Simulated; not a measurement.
The calculation used DFT PBE, scalar-relativistic, plane waves, PAW. Settings: cutoff 420 eV, Γ-centred meshes spaced at most about 0.3 Å⁻¹ (2π included), Gaussian smearing. No spin polarisation.

Temperature and zero-point effects are left out.

Compare these two cells of Mg3CdSe4, each relaxed at this level.

A.

```yaml
crystal:
  lattice:
    - [-3.02194, 3.02194, 6.04175]
    - [3.02194, -3.02194, 6.04175]
    - [3.02194, 3.02194, -6.04175]
  atoms:
    - { symbol: Mg, position: [0.75000, 0.25000, 0.50000] }
    - { symbol: Mg, position: [0.25000, 0.75000, 0.50000] }
    - { symbol: Mg, position: [0.50000, 0.50000, 0.00000] }
    - { symbol: Cd, position: [0.00000, 0.00000, 0.00000] }
    - { symbol: Se, position: [0.12846, 0.12846, 0.51271] }
    - { symbol: Se, position: [0.61575, 0.61575, 0.48729] }
    - { symbol: Se, position: [0.87154, 0.38425, 0.00000] }
    - { symbol: Se, position: [0.38425, 0.87154, 0.00000] }
```

B.

```yaml
crystal:
  lattice:
    - [4.28093, 0.00000, 0.00000]
    - [0.00000, 4.27653, 6.03160]
    - [0.00000, -4.27653, 6.03160]
  atoms:
    - { symbol: Mg, position: [0.00000, 0.99922, 0.99922] }
    - { symbol: Mg, position: [0.50000, 0.99791, 0.50192] }
    - { symbol: Mg, position: [0.50000, 0.50192, 0.99791] }
    - { symbol: Cd, position: [0.00000, 0.50076, 0.50076] }
    - { symbol: Se, position: [0.50000, 0.36896, 0.36896] }
    - { symbol: Se, position: [0.00000, 0.37211, 0.88387] }
    - { symbol: Se, position: [0.00000, 0.88387, 0.37211] }
    - { symbol: Se, position: [0.50000, 0.87526, 0.87526] }
```

**Question.** Which arrangement of the elements on these sites is preferred, and by what margin?

**Answer.** They are level within the accuracy (1 meV/atom apart, with A the lower in these runs). The two share one framework of sites and differ in which element sits where. A has Mg and Cd ordered on zinc blende sites, space group I-42m (No. 121), 27.6 Å³/atom and a gap of 1.97 eV on its mesh; B has Mg and Cd ordered on zinc blende sites, space group Amm2 (No. 38), 27.6 Å³/atom and a gap of 1.78 eV. Counting Se atoms around Cd and Mg (those within 1.25 times the shortest such distance or 1.15 times the sum of covalent radii, 1.27 where that leaves under three), A and B both have Mg 4, Cd 4. In A, around Mg on a site of symmetry -4 lie 4 Se at 2.60 Å; Cd has 4 Se at 2.68 Å; around Se lie 3 Mg at 2.59–2.60 Å and 1 Cd at 2.68 Å; 1 more site not described. In B, Mg on a site of symmetry mm2 has 4 Se at 2.60–2.61 Å; Cd has 4 Se at 2.67 Å; Se on a site of symmetry mm2 is surrounded by 2 Mg at 2.59 Å and 2 Cd at 2.67 Å; 3 more sites not described. Both come from invented guesses.

Kohn–Sham gaps at this level usually fall short of measured ones. Cells relaxed within their symmetry can be saddle points.
